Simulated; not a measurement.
# PbFBr: the band gap up the ladder of functionals

An exercise on one series of results from a longer session: the logs are not shown, and one member is left open.

Code: an electronic-structure code. PAW datasets, plane waves. The calculation is spin-unpolarised, and the structure need not be a phase that has been made.

### The system as given

The cell was relaxed beforehand with r2SCAN.

The sheet's in-plane cell has a = 4.137 Å, b = 4.137 Å (γ = 120.0°), and its outermost atoms lie 2.59 Å apart along the normal. Around Pb lie 3 F at 2.50 Å and 3 Br at 3.01 Å; around F lie 3 Pb at 2.50 Å; around Br lie 3 Pb at 3.01 Å.

Structure file:

```
Pb F Br
1.0
     4.13671    0.00000    0.00000
    -2.06835    3.58250    0.00000
     0.00000    0.00000   29.33774
Pb F Br
1 1 1
Direct
  0.00000 0.00000 0.31911
  0.33333 0.66667 0.34478
  0.66667 0.33333 0.25643
```
Two periodic directions, a and b.

Set-up of the first run:

input.yaml reads:

```yaml
crystal:
  lattice:
    - [4.1367090526, 0.0, 0.0]
    - [-2.0683545263, 3.5824951277, 0.0]
    - [0.0, 0.0, 29.3377413424]
  atoms:
    - { symbol: Pb, position: [0.0, 0.0, 0.3191066596] }
    - { symbol: F, position: [0.3333333333, 0.6666666667, 0.344778158] }
    - { symbol: Br, position: [0.6666666667, 0.3333333333, 0.2564314291] }
  periodic: [true, true, false]
kpoints:
  mp_grid: { grid: [12, 12, 1] }
  band_path:
    path:
      - [0, 0, 0]
      - [0.5, 0, 0]
      - [0.3333333333333, 0.3333333333333, 0]
      - [0, 0, 0]
    npoints: 10
hamiltonian:
  xc: pbe
scf:
  occupations: { method: fermi_dirac, width: 0.02 }
  n_extra_bands: 4
output:
  forces: true
  stress: true
  eigenvalues: true
  write_density: true
  write_potential: true
  elf: true
  volumetric_format: npy
```

The run is started by

```
> dft run input.yaml --threads 4 --pin off --max-ram 5529MiB --backend cpu --events-out ev --progress --plain --runs-dir out
```

Among the steps run: PBE band path; r2SCAN at the same geometry; HSE06 at the same geometry; Single point with PBE+SOC; PBE0 at the same geometry; LDA; Single point with HSE06+SOC; LC-ωPBE at the same geometry; r2SCANh at the same geometry.

One table of the session follows, with a row left open; its other results are not shown here.

| level | gap (eV) |
| --- | --- |
| PBE | 3.44 |
| r2SCAN | 3.89 |
| HSE06 | ? |
| PBE+SOC | 3.02 |
| PBE0 | 5.14 |
| LDA | 3.33 |
| HSE06+SOC | 3.98 |
| LC-ωPBE | 9.19 |
| r2SCANh | 4.51 |

Estimate the missing values for HSE06.

As computed: gap (eV): 4.43. In the column «gap (eV)» it lies between HSE06+SOC (3.98) and r2SCANh (4.51).

Meshes: PBE 12×12×1, r2SCAN 12×12×1, HSE06 6×6×1, PBE+SOC 12×12×1, PBE0 6×6×1, LDA 12×12×1, HSE06+SOC 6×6×1, LC-ωPBE 6×6×1, r2SCANh 6×6×1.

PBE+SOC gives the least gap, 3.02 eV, and LC-ωPBE the largest, 9.19 eV. Against HSE06, PBE is short by 0.99 eV, at 78 % of it, and r2SCAN 88 %. PBE0 lies 0.71 eV above HSE06, which differs from it by screening the long-range exchange.

To keep in mind: Warnings in the runs' records: xc potential rough in thin density, stress exchange threshold loose, stress scf threshold loose.

Cost: 9 timed runs behind this (inputs of 3 atoms) needed 4.5 s to 11 min of wall time each (median 2.9 min), on 4 threads of Arm Neoverse V2. Of these: LDA single point, 4.5 s; PBE band structure, 6.5 s; r2SCAN single point, 13 s; PBE0 single point, 2.9 min; r2SCANh single point, 3.1 min; LC-wPBE single point, 3.9 min. Each time covers all that its run computed. The hosts were shared, and the program was a development build.
